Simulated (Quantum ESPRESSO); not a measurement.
Runs of Quantum ESPRESSO 7.5 on NaHgH2. Symmetry: Pmmm, No. 47, orthorhombic system. The conventional cell has a = 2.854 Å, b = 3.623 Å, c = 5.568 Å, α = 90.00°, β = 90.00°, γ = 90.00°. Na (site symmetry mmm) is surrounded by 8 H at 2.78 Å and 2 Na at 2.85 Å. Hg (site symmetry mmm) has 4 H at 1.89 Å as nearest neighbours. Around H (site symmetry mm2) lie 2 Hg at 1.89 Å. The cell was built by a generator and needn't be a form met in nature.

```tsv
task	level	potentials or basis	k mesh	cutoff (eV)	smearing	mixing beta	dos occupations	rVV10 parameter b	other keys	gap on the mesh (eV)	pressure (GPa)	largest force (eV/Å)
single point	PBE	SSSP 1.3 efficiency PBE	9 × 7 × 5	816	fermi-dirac 0.05 eV	0.5	-	-	-	none	7.8	0.91
projected density of states	PBEsol+D3	PseudoDojo 0.4 SR PBE stringent	9 × 7 × 5, shifted	1197	cold 0.1 eV	0.2	tetrahedra_opt	-	kshift = 1 × 1 × 1; mixing_beta = 0.2	none	4.5	(a)
single point	PBE+rVV10	PseudoDojo 0.5 SR PBE standard	9 × 7 × 5	1197	gaussian 0.2 eV	0.5	-	6.3	-	none	(b)	0.91
single point	vdW-DF	JTH 2.0 LDA	9 × 7 × 5	544	cold 0.2 eV	0.5	-	-	-	none	10.5	1.29
```

Alike in all rows: no spin polarisation; cell as given.

Question: Fill in the values left out.

Answer: (a) 0.71; (b) 6.3.

Caveats: the potentials were made for another functional, which shifts forces and pressure (some runs); pairwise dispersion overbinds metals, which lowers pressure and volume (some runs); rVV10's parameter b was fitted to another functional (some runs); the cutoff is low for these files, which shifts pressure and relaxed volume (some runs).

A k mesh can miss the band edges, and the runs leave out spin-orbit coupling on Hg.

A gap of «none» marks a metal or a gap under the smearing width.

The runs don't all hold the same shells in valence.

Cost: 4 timed runs behind this (inputs of 4 atoms) took 59 s to 4.4 min of wall time each, on one thread of Intel Xeon Platinum 8488C (Sapphire Rapids). Of these: PBE single point, 59 s; vdW-DF single point, 4.4 min. The times give a sense of scale, and aren't a controlled comparison. The hosts were shared, so the times are rough.
